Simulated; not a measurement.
Nb2Ga: before and after

These are results of an electronic-structure code, DFT PBE, scalar-relativistic, plane waves, PAW, not measurements. Settings: cutoff 420 eV, Γ-centred meshes no coarser than 0.19 Å⁻¹ for metals and 0.3 Å⁻¹ for insulators (2π included), Gaussian smearing.

The start was the AlB2 type (P6/mmm, No. 191), relaxed within its symmetry. A cell of 6 atoms (2 times the primitive one) was then disturbed at random, relaxed without symmetry and relaxed once more on a fine mesh. The k mesh leaves about 4 meV/atom of noise in metals.

Before:

```cif
data_structure
_symmetry_space_group_name_H-M 'P6/mmm'
_symmetry_Int_Tables_number 191
_cell_length_a 4.6689
_cell_length_b 4.6689
_cell_length_c 2.7826
_cell_angle_alpha 90.000
_cell_angle_beta 90.000
_cell_angle_gamma 120.000
_cell_volume 52.53
loop_
_atom_site_label
_atom_site_type_symbol
_atom_site_symmetry_multiplicity
_atom_site_Wyckoff_symbol
_atom_site_fract_x
_atom_site_fract_y
_atom_site_fract_z
_atom_site_occupancy
Nb1 Nb 2 d 0.33333 0.66667 0.50000 1
Ga1 Ga 1 a 0.00000 0.00000 0.00000 1
```

After:

```
Nb Ga
1.0
     2.79341    0.00000    0.00000
     0.00000    7.87306    0.00000
    -1.28886    0.00000    4.78003
Nb Ga
4 2
Direct
  0.63147 0.83201 0.95965
  0.36853 0.33201 0.54035
  0.63147 0.66799 0.45965
  0.36853 0.16799 0.04035
  0.00000 0.00000 0.50000
  0.00000 0.50000 0.00000
```

Q: Is this a distortion of the same structure or a reconstruction, and what lowers the energy?

A: A reconstruction, from P6/mmm (No. 191) to P2_1/c (No. 14). Each Nb has on average 8 Nb contacts in place of 5, longer on average (2.73 → 3.03 Å); each Ga has on average 10 Nb contacts in place of 12, shorter on average (3.03 → 2.95 Å).

Q: What does it gain?

A: 92 meV/atom, with the volume going from 17.51 to 17.52 Å³/atom. Against the elements the energy goes from 0.03 to -0.06 eV/atom.

Cost: 4 runs of about 22 core-minutes in all, on Arm Neoverse V1 (shared hosts).